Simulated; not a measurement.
**SiP2C, settings compared**

The input file (plane waves):

```yaml
crystal:
  lattice:
    - [0.06847001, 5.64282297, -0.0505305]
    - [5.62631427, 0.06847001, -0.00820888]
    - [2.85463402, 2.90022848, -5.02829148]
  atoms:
    - { symbol: P, position: [0.436894, 0.42036, 0.659666] }
    - { symbol: P, position: [0.642026, 0.083402, 0.243165] }
    - { symbol: P, position: [0.870264, 0.907794, 0.737044] }
    - { symbol: P, position: [0.178981, 0.598555, 0.25689] }
    - { symbol: C, position: [0.535416, 0.526689, 0.963646] }
    - { symbol: C, position: [0.264937, 0.749948, 0.488563] }
    - { symbol: Si, position: [0.989388, 0.991836, 0.99098] }
    - { symbol: Si, position: [0.788177, 0.234762, 0.509304] }
kpoints:
  mp_grid: { grid: [4, 4, 4], shift: [0.5, 0.0, 0.5] }
magnetization:
  spin_polarized: false
scf:
  occupations: { method: fermi_dirac, width: 0.0834 }
hamiltonian:
  pseudopotentials: { kind: paw }
  xc: r2scan
basis:
  ecutwfc: 500
output:
  forces: true
  stress: true
  eigenvalues: true
```

Launch command:

```bash
dft run input.yaml --threads 1 --pin off --max-ram 2560MiB --backend cpu --events-out ev --progress --plain --runs-dir out
```

Origin of the cell: a known structure type with other elements, at an estimated volume, so it need not be a known compound.

Output of this run (shortened):

```
Pseudopotentials: kind: paw
Pseudopotential: P, paw, valence charge 5, recommended cutoff 500 eV (meta_gga), P.paw
Pseudopotential: C, paw, valence charge 4, recommended cutoff 500 eV (meta_gga), C.paw
Pseudopotential: Si, paw, valence charge 4, recommended cutoff 500 eV (meta_gga), Si.paw
Functional definition: r2SCAN
  exchange = r2scan_x(k0 = k0, k1 = k1, a1 = a1)
  correlation = r2scan_c
Crystal: 8 atoms, lattice volume = 158.671 Å³
Basis set: ecut = 500 eV, 4051 PW (Γ), exchange–correlation on 180×180×192 points (64 copies of the dense FFT grid, shifted against one another)
Bands: 26, of which v1, the nominal top of the filled ones, is band 18 counted from 1 (17 counted from 0)
Symmetry: 1 space group operations
[… 11 lines left out …]
Initial density: superposition of atomic densities (neutral atoms: chi_scale 0, normalization atom), corrected by the library's trained network
Functional: x = r2scan, c = r2scan; τ floored in thin density (d = 2e-4 eV/Å³)
SCF iter   1: F=—  HF=-4807.378920 eV  Δρ=8.47e-3  dr2=1.31e-1  dr2_τ=4.49e-2
SCF iter   2: F=—  HF=-4807.391784 eV  Δρ=3.97e-3  dr2=2.65e-2  dr2_τ=1.45e-3
SCF iter   3: F=—  HF=-4807.387807 eV  Δρ=1.44e-3  dr2=4.05e-3  dr2_τ=3.09e-4
SCF iter   4: F=—  HF=-4807.387423 eV  Δρ=3.74e-4  dr2=3.67e-4  dr2_τ=1.66e-5
SCF iter   5: F=—  HF=-4807.387472 eV  Δρ=2.27e-4  dr2=1.70e-4  dr2_τ=1.30e-5
SCF iter   6: F=—  HF=-4807.387463 eV  Δρ=7.74e-5  dr2=2.27e-5  dr2_τ=9.30e-7
SCF iter   7: F=—  HF=-4807.387447 eV  Δρ=3.11e-5  dr2=3.04e-6  dr2_τ=1.76e-7
SCF iter   8: F=—  HF=-4807.387447 eV  Δρ=6.82e-6  dr2=1.66e-7  dr2_τ=2.83e-9
SCF iter   9: F=-4807.387447 eV  HF=-4807.387447 eV  Δρ=2.39e-6  dr2=1.76e-8  dr2_τ=5.72e-10
SCF 1 converged in 9 iterations: F = -4807.387447 eV  dr2 = 1.76e-8
SCF converged after 9 iterations
Free energy (F): -4807.387447 eV
Harris-Foulkes:  -4807.387447 eV  (|F-HF|=3.93e-10)
Internal energy: -4807.320023 eV  (E = F + TS)
E sigma→0 (E₀):  -4807.353735 eV
Entropy (-TS):   -0.067424 eV (-8.428 meV/atom)
Fermi energy:    5.460246 eV
--- Per-component energies (eV) ---
  E_band       = -37.501215
  E_kinetic    = 497.049137
  E_local      = -581.853185  (includes V_loc(G=0)·N_el)
  E_nonlocal   = 235.329993
  E_hartree    = 152.179548
  E_xc         = -416.865227
  E_vxc        = -471.877528  (∫ρ·V_xc dr)
  E_paw        = -3538.678685  (= ΣΔE_a)
  E_vpaw       = -43.552828  (= ΣTr[D̂ρ^β])
  E_aug_tail   = 0.000012  (compensation charges beyond the density's cutoff)
  E_vtau       = 23.044543  (kinetic-family band-sum trace: ∫τ·v_τ [+ j·A + Jᵃ·Aᵃ] dr)
  E_ewald      = -1153.915834
  E_core_change = -0.565782  (= ΣΔE_core)
  E_smearing   = -0.067424  (= −TS)
  Σ components = -4807.387447   (vs F -4807.387447, Δ=0.00e0)
--- Forces (eV/Å), atoms counted from 1 ---
  atom   1  P      1.467818    -1.670802    -1.591604
[… 2 lines left out …]
  atom   4  P      0.574775     0.185733     1.183204
  atom   5  C      0.463931    -0.137077    -0.390787
  atom   6  C     -1.370244     1.234516     1.034928
  atom   7  Si    -0.618761     2.056193     0.959708
  atom   8  Si     1.922334    -2.107239     3.360506
  max |Σ_I F_I| component: 1.22e-5 eV/Å
--- Stress (GPa, compression-positive) ---
      -10.520384      -7.448156       0.030345
       -7.448156     -13.247937      -2.038989
        0.030345      -2.038989      -8.352075
  P = ⅓ Tr σ = -10.7068 GPa (-107.068 kbar)
```

The same input was run again with these changes:

1. `scf.occupations.width` 0.0834 → 0.2
2. `hamiltonian.xc` r2scan → lda; `scf.algorithm` default → direct_min
3. `accuracy` default → medium; `magnetization` { spin_polarized: false } → { spin_polarized: true } (starts: small); typed moments: P1 0.2, P2 0.2, P3 0.2, P4 0.2, C5 0.2, C6 0.2, Si7 0.2, Si8 0.2
4. `accuracy` default → medium

```
 run        end  SCF iterations  P (GPa)  max force component (eV/Å)  moment (μB)  ΔE(σ→0) (meV/atom)
base  converged               9   -10.71                       3.806            –                   0
   1  converged               9   -10.64                       3.900            –                0.72
   2  converged               7   -12.67                       3.939            –                   –
   3  converged              21   -10.71                       3.806         0.00                0.00
   4  converged               9   -10.71                       3.806            –                0.00
```

Energies are compared only where functional, datasets, charge and starting cell are the same.

Caveats of the base run: the k mesh is coarse if the cell is a metal.

Run 1: wide smearing.
Run 3: a starting moment was lost.

Time of the base run: 17 s on 1 thread of Intel(R) Xeon(R) 6975P-C (Granite Rapids) (shared host), peak memory 0.81 GiB, from the program's own first density.
